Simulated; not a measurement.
TlBiTe2, ordered on the rocksalt lattice (R-3m) with 4 atoms a cell, relaxed with r2SCAN, was run under altered settings. All numbers are computed, without spin polarisation but where a row says otherwise.

```yaml
crystal:
  lattice:
    - [2.27731, 1.31480, 7.93964]
    - [-2.27731, 1.31480, 7.93964]
    - [0.00000, -2.62961, 7.93964]
  atoms:
    - { symbol: Tl, position: [0.00000, 0.00000, 0.00000] }
    - { symbol: Bi, position: [0.50000, 0.50000, 0.50000] }
    - { symbol: Te, position: [0.24086, 0.24086, 0.24086] }
    - { symbol: Te, position: [0.75914, 0.75914, 0.75914] }
```

The base run's other keys:
```yaml
kpoints:
  mp_grid: { grid: [4, 4, 4] }
hamiltonian:
  xc: hse06
scf:
  occupations: { method: fixed }
  n_extra_bands: 5
```

It takes 17 iterations with 2799 plane waves at 420 eV and 13 k points, and leaves a mean stress of -0.50 GPa. The gap over this mesh is 0.758 eV.

Outcomes, with energy and stress as changes against the base:
```
                                  setting            outcome  ΔF (meV/atom)  Δ mean stress (GPa)  gap on the mesh (eV)  iterations
PBE hybrid, exx coeff 0.35, omega 0.5 1/Å          converged              –                 +0.1                 0.591          18
 PBE hybrid, exx coeff 0.2, omega 0.1 1/Å          converged              –                 +0.1                 0.838          16
          kpoints.mp_grid.grid: [1, 1, 8]  converged, warned           +663                 +4.2                 0.883          17
```
A dash marks a value that wasn't obtained or can't be compared. Stress is positive in compression. Its mean hides that meshes of lower symmetry stress the axes unequally.

- PBE hybrid, exx coeff 0.35, omega 0.5 1/Å. That is 35 % exact exchange, screened with ω = 0.5 1/Å, against HSE06's 25 % screened at 0.208 1/Å. The mean stress moves by +0.1 GPa and the gap on the mesh by -0.167 eV (to 0.591). Totals of different functionals aren't comparable.
- PBE hybrid, exx coeff 0.2, omega 0.1 1/Å. That is 20 % exact exchange, screened with ω = 0.1 1/Å, against HSE06's 25 % screened at 0.208 1/Å. The mean stress moves by +0.1 GPa and the gap on the mesh by +0.080 eV (to 0.838). Totals of different functionals aren't comparable. The program warns that on this mesh the truncation of the exchange isn't bounded, so part of the change can be an error of the mesh.
- kpoints.mp_grid.grid: [1, 1, 8]. The free energy moves by +663 meV an atom, the mean stress by +4.2 GPa (single components by up to 15.1) and the gap on the mesh by +0.124 eV (to 0.883). The mesh breaks the crystal's symmetry, so the stress, and any force that symmetry no longer fixes, lose it too. The mesh is too coarse. Warned: symmetry narrowed by mesh.

Spin-orbit coupling is left out; in compounds of Pb, Bi, Tl or Hg it can lower a gap by up to about 1 eV, split its edges or invert the bands.

The stress of a hybrid is loosely converged in these runs.

The meshes of the hybrids are coarse, so their gaps aren't converged to the digits shown.

Time and hardware: 4 timed runs behind this (inputs of 4 atoms) took 24 to 76 s of wall time each, on 4 threads (processor not recorded). Of these: HSE06 single point, 76 s. Launch command: `dft run input.yaml --threads 4 --pin off --max-ram 3686MiB --backend cpu --events-out ev --progress --plain --runs-dir out`. The program was a development build.
